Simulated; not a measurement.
# TaNO — electric field gradients

The cell is a structure deposited in the COD, its atoms then relaxed with PBE in this cell.

```cif
data_TaNO
_symmetry_space_group_name_H-M 'P2_1/c'
_symmetry_Int_Tables_number 14
_cell_length_a 4.9900
_cell_length_b 5.0500
_cell_length_c 5.2000
_cell_angle_alpha 90.000
_cell_angle_beta 99.800
_cell_angle_gamma 90.000
loop_
_atom_site_label
_atom_site_type_symbol
_atom_site_symmetry_multiplicity
_atom_site_Wyckoff_symbol
_atom_site_fract_x
_atom_site_fract_y
_atom_site_fract_z
Ta Ta 4 e 0.2938 0.0456 0.2159
N N 4 e 0.4428 0.7559 0.4798
O O 4 e 0.0621 0.3258 0.3467
```

One atom of each set is listed.

The numbers come from a DFT calculation (PBE, plane waves and PAW, with spin–orbit coupling, 420 eV cutoff, Γ-centred 6×6×6 k-points, Fermi–Dirac smearing 0.02 eV).

V_zz is the principal component of the electric field gradient with the largest magnitude, η = (V_xx − V_yy)/V_zz and C_Q = eQV_zz/h.

¹⁸¹Ta: I = 7/2, Q = 3170 mb; 14N: I = 1, Q = 20.44 mb; ¹⁷O: I = 5/2, Q = -25.58 mb. Quadrupole moments are those of Pyykkö's year-2017 table.

| site | atoms | first shell | V_zz (10²¹ V/m²) | η | C_Q (MHz) |
| --- | --- | --- | --- | --- | --- |
| Ta | 4 | 3 O at 2.02–2.16 Å, 4 N at 2.06–2.17 Å | -13.33 | 0.80 | -1022 |
| N | 4 | 4 Ta at 2.06–2.17 Å | 1.11 | 0.49 | 0.550 |
| O | 4 | 3 Ta at 2.02–2.16 Å | -2.98 | 0.87 | 1.84 |

With these PAW files V_zz is typically within 2 to 3 % of all-electron values, but misses above 10 % occur on Ta.

Cost: the run behind this (12 atoms in its input) took 1.9 min on 4 threads of Intel Xeon Platinum 8259CL (Skylake/Cascade Lake), with a peak memory of 2.4 GiB. Launch command: `dft run input.yaml --threads 4 --pin off --max-ram 8192MiB --backend cpu --events-out ev --progress --plain --runs-dir out`. The host was shared with other jobs. The program was a development build.
